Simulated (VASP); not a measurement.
The system is NaHg.

```
Na Hg
1.0
     3.94287    0.00000    0.00000
     0.00000    3.94287    0.00000
     0.00000    0.00000    3.61264
Na Hg
1 1
Direct
  0.00000 0.00000 0.00000
  0.50000 0.50000 0.00000
```

The cell was built by a generator and needn't be a form met in nature.

- Program: VASP 6.6.1
- Task: relaxation of cell and atoms
- Functional: PBE
- Potentials or basis: VASP PAW PBE potentials, release 64 (Na_pv, Hg)
- Cutoff: 600 eV
- k mesh: 7 × 7 × 7
- Occupations: fermi-dirac, width 0.05 eV
- Spin: no spin polarisation

At the start: pressure 4.5 GPa; volume 28.08 Å³/atom.

Q: Where does the relaxation end?

A: Over 9 steps the energy falls by 173.5 meV/atom and the volume is 30.75 Å³/atom (+9.5 %); space group P4/mmm (No. 123, to 0.05 Å).

Step by step:
| step | energy change (eV) | largest force (eV/Å) | pressure (GPa) | volume (Å³) |
| --- | --- | --- | --- | --- |
| 1 | 0.0000 | 0.0000 | 4.52 | 56.16 |
| 2 | -0.2464 | 0.0000 | 0.92 | 62.70 |
| 3 | -0.2975 | 0.0000 | -0.18 | 66.46 |
| 4 | -0.2827 | 0.0000 | -1.38 | 74.14 |
| 5 | -0.3069 | 0.0000 | -0.80 | 69.54 |
| 6 | -0.3071 | 0.0000 | -0.76 | 69.07 |
| 7 | -0.3213 | 0.0000 | -0.63 | 67.52 |
| 8 | -0.3456 | 0.0000 | -0.21 | 62.86 |
| 9 | -0.3471 | 0.0000 | -0.08 | 61.50 |

Final structure:
```
Na Hg
1.0
     4.45245    0.00000    0.00000
     0.00000    4.45245    0.00000
     0.00000    0.00000    3.10246
Na Hg
1 1
Direct
  0.00000 0.00000 0.00000
  0.50000 0.50000 0.00000
```

The PBE cell relaxation behind this (2 atoms in its input) needed 2.6 min of wall time on one MPI rank of Intel Xeon Platinum 8375C (Ice Lake). Launch command: `mpirun -np 1 vasp_std > vasp.out`. The host was shared with other jobs.
